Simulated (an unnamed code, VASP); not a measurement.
**Two plane-wave programs on Al5HO8**

```xyz
28
Lattice="5.6153 0.0000 0.0000 -2.8077 4.8630 0.0000 0.0000 0.0000 8.8249" Properties=species:S:1:pos:R:3 pbc="T T T"
Al    0.0000    1.6121    3.2182
Al    1.4116    4.0570    3.2182
Al   -1.4116    4.0570    3.2182
Al    1.3961    0.8060    7.6306
Al    2.8077    3.2509    7.6306
Al    4.2192    0.8060    7.6306
Al    2.8077    1.6210    1.3969
Al    0.0000    3.2420    5.8094
Al    0.0000    3.2420    0.4075
Al    2.8077    1.6210    4.8200
H     0.0000    0.0000    0.8481
H     0.0000    0.0000    5.2606
O     0.0000    0.0000    8.6848
O     0.0000    0.0000    4.2723
O     2.8077    0.1414    0.0024
O     4.0890    2.3608    0.0024
O     1.5263    2.3608    0.0024
O    -1.2814    2.5022    4.4148
O     0.0000    4.7216    4.4148
O     1.2814    2.5022    4.4148
O     1.3966    0.8064    2.3098
O     4.2187    0.8064    2.3098
O     2.8077    3.2503    2.3098
O     0.0000    1.6127    6.7222
O    -1.4110    4.0566    6.7222
O     1.4110    4.0566    6.7222
O     0.0000    3.2420    2.2353
O     2.8077    1.6210    6.6477
```

Alike in both runs: task electric field gradients; functional r2SCAN; k mesh 5 × 5 × 3; occupations fermi-dirac, width 0.02 eV; no spin polarisation.

|  | VASP | unnamed code |
| --- | --- | --- |
| version | VASP 6.6.1 | unnamed code |
| potentials or method | VASP PAW PBE potentials, release 64 (Al, H, O) | plane-wave PAW, scalar-relativistic |
| plane-wave cutoff (eV) | 520 | 500 |
| valence electrons in the cell | 128 | 128 |

VASP gave:

| Quantity | Value |
| --- | --- |
| gap on the k mesh at the Fermi level (eV) | 5.71 |
| pressure (GPa) | -5.4 |
| largest component of the traceless stress (GPa) | 0.22 |
| rms of the force components (eV/Å) | 0.076 |
| Vzz of the field gradient on the site that differs most (V/Å²) | 102.3 |

**Question.** Which values does the unnamed code return?

**Answer.** gap on the k mesh at the Fermi level (eV): 5.70; pressure (GPa): -4.9; largest component of the traceless stress (GPa): 0.27; rms of the force components (eV/Å): 0.089; Vzz of the field gradient on the site that differs most (V/Å²): 106.2.

Atom by atom the forces differ by 0.029 eV/Å (rms over components).

Caveats: the PAW data sets were made with another functional, which shifts forces and pressure a little (VASP); an odd mesh through Γ misses points on the zone boundary, where band edges often lie. r2SCAN opens gaps a little over a GGA but as a rule still falls short of measured ones.

Cost of the runs:

- unnamed code: 63 s of wall time on 1 thread of an Arm Neoverse V2, started by `dft run input.yaml --threads 1 --pin off --max-ram 2560MiB --backend cpu --events-out ev --progress --plain --runs-dir out`.

Each run was timed once on a host shared with other jobs, which can slow it. A time includes anything else that the run computed. The unnamed code was a development build.
